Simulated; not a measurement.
The elements of this relaxed trial crystal are hidden behind letters.

```
lattice vectors (Å)
  -5.3435    5.3435    5.3435
   5.3435   -5.3435    5.3435
   5.3435    5.3435   -5.3435
fractional positions
X 0.5000 0.7500 0.2500
X 0.7500 0.2500 0.5000
X 0.7500 0.5000 0.2500
X 0.5000 0.2500 0.7500
X 0.2500 0.7500 0.5000
X 0.2500 0.5000 0.7500
Z 0.6474 0.0000 0.3526
Z 0.6474 0.6474 0.2948
Z 0.3526 0.7052 0.3526
Z 0.3526 0.6474 0.0000
Z 0.7052 0.3526 0.3526
Z 0.6474 0.2948 0.6474
Z 0.0000 0.3526 0.6474
Z 0.6474 0.3526 0.0000
Z 0.0000 0.6474 0.3526
Z 0.3526 0.0000 0.6474
Z 0.3526 0.3526 0.7052
Z 0.2948 0.6474 0.6474
```

Computed with an electronic-structure code, DFT PBE, scalar-relativistic, plane waves, PAW. Cutoff 420 eV, Γ-centred 4×4×4 mesh (18-atom cell), Gaussian smearing of 0.02 eV, no spin polarisation.

```
Space group                               : Im-3m (No. 229)
Conventional cell                         : a = 10.687 Å
Volume per atom                           : 33.90 Å³
Density                                   : 1.69 g/cm³
Formation energy                          : −2.195 eV/atom
Gap on the 4×4×4 mesh of the 18-atom cell : 4.43 eV
```

Energies are uncorrected and count from the elements' standard states at the same level.

Question: X is a d-block element of period 4 and Z is a p-block element of period 2. Which elements are they?

Answer: X = Zn, Z = F, so the formula is ZnF2. Density times volume gives a mean mass of 1.69 × 33.90/1.6605 = 34.5 u per atom, and this set has 34.5 u. Among the elements that the hints allow, noble gases aside, only these give it. Around Zn lie 4 F at 1.92 Å; F is surrounded by 2 Zn at 1.92 Å.

Kohn–Sham gaps at this level usually fall short of measured ones. A later test with randomly moved atoms ended 3 meV/atom lower on a coarse mesh, in C2 at a loose tolerance, which is no clear verdict on its stability.

Wall time of the runs with 18 atoms in the input, where recorded: PBE single point, 18 s; PBE cell relaxation (2 runs), 2.2 to 5.4 min each. They ran on one thread of Arm Neoverse V2. Launch command: `dft run input.yaml --threads 1 --pin off --max-ram 2560MiB --backend cpu --events-out ev --progress --plain --runs-dir out`. Each time covers all that its run computed. The hosts were shared, so the times are rough. The program was a development build.
